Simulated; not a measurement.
Computed with DFT PBE, scalar-relativistic, plane waves, PAW. All cells share a 420 eV cutoff and Γ-centred k meshes spaced at most about 0.3 Å⁻¹ (about 0.25 or finer for metals, 2π included). Cells run with spin keep no moment; the others have no spin polarisation.

Each guess is relaxed in cell and atoms at zero pressure, on a coarse mesh first where it starts far from rest and then on a converged one. The steps can't lower the symmetry of the start, but it can rise. Energies are static (0 K, no zero-point motion).

Two unrelaxed guesses for Sc2SbP3:

A.

```cif
data_structure
_symmetry_space_group_name_H-M 'P6/mmm'
_symmetry_Int_Tables_number 191
_cell_length_a 6.0543
_cell_length_b 6.0543
_cell_length_c 3.5297
_cell_angle_alpha 90.000
_cell_angle_beta 90.000
_cell_angle_gamma 120.000
_cell_volume 112.05
loop_
_atom_site_label
_atom_site_type_symbol
_atom_site_symmetry_multiplicity
_atom_site_Wyckoff_symbol
_atom_site_fract_x
_atom_site_fract_y
_atom_site_fract_z
_atom_site_occupancy
Sc1 Sc 2 c 0.33333 0.66667 0.00000 1
Sb1 Sb 1 a 0.00000 0.00000 0.00000 1
P1 P 3 g 0.50000 0.00000 0.50000 1
```

B.

```cif
data_structure
_symmetry_space_group_name_H-M 'P6/mmm'
_symmetry_Int_Tables_number 191
_cell_length_a 5.8218
_cell_length_b 5.8218
_cell_length_c 4.6297
_cell_angle_alpha 90.000
_cell_angle_beta 90.000
_cell_angle_gamma 120.000
_cell_volume 135.89
loop_
_atom_site_label
_atom_site_type_symbol
_atom_site_symmetry_multiplicity
_atom_site_Wyckoff_symbol
_atom_site_fract_x
_atom_site_fract_y
_atom_site_fract_z
_atom_site_occupancy
Sc1 Sc 2 c 0.33333 0.66667 0.00000 1
Sb1 Sb 1 b 0.00000 0.00000 0.50000 1
P1 P 2 d 0.33333 0.66667 0.50000 1
P2 P 1 a 0.00000 0.00000 0.00000 1
```

Problem. Which guess leads to the lower structure, and by how much?

Solution. A ends lower, by 0.44 eV/atom. A: P6/mmm at 18.7 Å³/atom → P6/mmm at 19.5 Å³/atom; B: P6/mmm at 22.6 Å³/atom → P6/mmm at 19.8 Å³/atom. The shortest distance is 2.62 Å (Sc–P) in the end of A and 2.70 Å (Sb–P and Sc–P) in the end of B. End of A. Conventional cell: a = 5.801 Å, c = 4.022 Å. Sc has 6 P at 2.62 Å, 3 Sc at 3.35 Å and 3 Sb at 3.35 Å; Sb has 6 Sc at 3.35 Å and 12 P at 3.53 Å; P is surrounded by 4 Sc at 2.62 Å, 4 P at 2.90 Å and 4 Sb at 3.53 Å. End of B. Conventional cell: a = 5.043 Å, c = 5.397 Å. Sc has 2 P at 2.70 Å, 3 Sc at 2.91 Å and 3 P at 2.91 Å; Sb is surrounded by 2 P at 2.70 Å and 6 P at 2.91 Å; P on a site of symmetry -6m2 is surrounded by 2 Sc at 2.70 Å, 3 P at 2.91 Å and 3 Sb at 2.91 Å; 1 more site not described.

Ends held by symmetry can be saddle points. Neither end is the lowest form computed: that has space group P-4m2 (No. 115) and lies 64 meV/atom below the better end. Spin–orbit coupling, which can matter for Sb, is left out. Some types were kept out of the candidates beforehand, so the set may lack a known form.
